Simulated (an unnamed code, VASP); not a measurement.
One calculation of BeS, two programs

The input INCAR:

```
SYSTEM = BeS
ALGO = Fast ; EDIFF = 1E-6
ENCUT = 520 ; GGA = PE
ISIF = 2 ; ISMEAR = 0
LASPH = .TRUE. ; LCHARG = .FALSE.
LREAL = .FALSE. ; LWAVE = .FALSE.
NBANDS = 36 ; NELM = 100
PREC = Accurate ; SIGMA = 0.1
```

Contents of KPOINTS:

```
k-points
0
G
  4 4 2
  0 0 0
```

The input POSCAR:

```
BeS
1.0
    4.7902627525     -2.7656594896     -1.1195404977
    0.0000000000      5.5313189793     -1.1195404977
    0.0000000000      0.0000000000      6.7172429862
Be S
6 6
Direct
    0.6112253624      1.0000000000      0.4063856396
    0.6112253624      1.0000000000      0.9063856396
    0.3887746376      0.3887746376      0.1007729584
    0.3887746376      0.3887746376      0.6007729584
    0.0000000000      0.6112253624      0.4063856396
    1.0000000000      0.6112253624      0.9063856396
    0.0000000000      0.3652202334      0.0896886264
    0.0000000000      0.3652202334      0.5896886264
    0.6347797666      0.6347797666      0.4070785097
    0.6347797666      0.6347797666      0.9070785097
    0.3652202334      0.0000000000      0.0896886264
    0.3652202334      0.0000000000      0.5896886264
```

Input for the unnamed code:

```yaml
crystal:
  lattice:
    - [4.7902627525, -2.7656594896, -1.1195404977]
    - [0.0, 5.5313189793, -1.1195404977]
    - [0.0, 0.0, 6.7172429862]
  atoms:
    - { symbol: Be, position: [0.6112253624, 1.0, 0.4063856396] }
    - { symbol: Be, position: [0.6112253624, 1.0, 0.9063856396] }
    - { symbol: Be, position: [0.3887746376, 0.3887746376, 0.1007729584] }
    - { symbol: Be, position: [0.3887746376, 0.3887746376, 0.6007729584] }
    - { symbol: Be, position: [0.0, 0.6112253624, 0.4063856396] }
    - { symbol: Be, position: [1.0, 0.6112253624, 0.9063856396] }
    - { symbol: S, position: [0.0, 0.3652202334, 0.0896886264] }
    - { symbol: S, position: [0.0, 0.3652202334, 0.5896886264] }
    - { symbol: S, position: [0.6347797666, 0.6347797666, 0.4070785097] }
    - { symbol: S, position: [0.6347797666, 0.6347797666, 0.9070785097] }
    - { symbol: S, position: [0.3652202334, 0.0, 0.0896886264] }
    - { symbol: S, position: [0.3652202334, 0.0, 0.5896886264] }
basis:
  ecutwfc: 420
kpoints:
  mp_grid: { grid: [4, 4, 2] }
hamiltonian:
  xc: pbe
scf:
  occupations: { method: gaussian, width: 0.1 }
  lower_state_search: "off"
output:
  forces: true
  stress: true
  eigenvalues: true
```

Alike in both runs: task single point; functional PBE; k mesh 4 × 4 × 2; occupations gaussian, width 0.1 eV; no spin polarisation.

|  | VASP | unnamed code |
| --- | --- | --- |
| version | VASP 6.6.1 | unnamed code |
| potentials or method | VASP PAW PBE potentials, release 64 (Be, S) | scalar-relativistic, plane waves, PAW |
| plane-wave cutoff (eV) | 520 | 420 |
| valence electrons in the cell | 48 | 48 |

The unnamed code gave:

```
gap on the k mesh at the Fermi level (eV)       : 3.25
least direct gap on the mesh (eV)               : 3.47
pressure (GPa)                                  : 0.1
largest component of the traceless stress (GPa) : 0.44
rms of the force components (eV/Å)              : 0.006
```

Problem. What did VASP give for the same quantities?

Solution. gap on the k mesh at the Fermi level (eV): 3.25; least direct gap on the mesh (eV): 3.47; pressure (GPa): 0.1; largest component of the traceless stress (GPa): 0.44; rms of the force components (eV/Å): 0.005.

Atom by atom the forces differ by 0.004 eV/Å (rms over components).

Caveats: the k mesh is coarse (spacing up to 0.50 Å⁻¹), so the values aren't converged. A k mesh can miss the band edges.

Time and hardware:

|  | unnamed code | VASP |
| --- | --- | --- |
| wall time | 4.2 s | not given |
| run on | 1 thread | 1 core |
| processor | Intel Xeon Platinum 8488C (Sapphire Rapids) | AMD EPYC 7R13 (Zen 3) |
| launch command | `dft run input.yaml --threads 1 --pin off --max-ram 2560MiB --backend cpu --events-out ev --progress --plain --runs-dir out` | `mpirun -np 1 vasp_std > vasp.out` |

Each time is that of a single run on a host shared with other jobs, which can slow it. A run may also have computed things that aren't shown. The unnamed code was a development build. These times show the scale of the cost.
